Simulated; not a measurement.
# Na2Se: the cost of one run

Computed with an electronic-structure code (DFT PBE, scalar-relativistic, plane waves, PAW, unless a step's input says otherwise).

2 further runs of the same task are left out: 2 that didn't finish.

### 1 The system as given

Symmetry: Fm-3m, No. 225, cubic system. Conventional cell: a = 6.849 Å, b = 6.849 Å, c = 6.849 Å, α = 90.00°, β = 90.00°, γ = 90.00°. Around Na (site symmetry -43m) lie 4 Se at 2.97 Å. Se (site symmetry m-3m) is surrounded by 8 Na at 2.97 Å.

Coordinates:

```
CELL_PARAMETERS angstrom
0.00000 3.42429 3.42429
3.42429 0.00000 3.42429
3.42429 3.42429 0.00000
ATOMIC_POSITIONS crystal
Na 0.25000 0.25000 0.25000
Na 0.75000 0.75000 0.75000
Se 0.00000 0.00000 0.00000
```

This cell was relaxed beforehand with the same method: volume 26.77 Å³/atom, gap on the mesh 2.01 eV.

### 2 Zero of the scan

The input, input.yaml:

```yaml
crystal:
  lattice:
    - [0.0, 3.4242928107, 3.4242928107]
    - [3.4242928107, 0.0, 3.4242928107]
    - [3.4242928107, 3.4242928107, 0.0]
  atoms:
    - { symbol: Na, position: [0.25, 0.25, 0.25] }
    - { symbol: Na, position: [0.75, 0.75, 0.75] }
    - { symbol: Se, position: [0.0, 0.0, 0.0] }
basis:
  ecutwfc: 420
kpoints:
  mp_grid: { grid: [6, 6, 6] }
hamiltonian:
  xc: pbe
scf:
  occupations: { method: gaussian, width: 0.05 }
output:
  forces: true
  stress: true
  eigenvalues: true
  write_density: true
  write_potential: true
  elf: true
  volumetric_format: npy
```

Launch:

```console
$ dft run input.yaml --threads 1 --pin off --max-ram 2560MiB --backend cpu --events-out ev --progress --plain --runs-dir out
```

What time and memory should one allow on 1 thread of Arm Neoverse V1, shared host?

About 2.2 s, with a peak of 0.32 GiB.
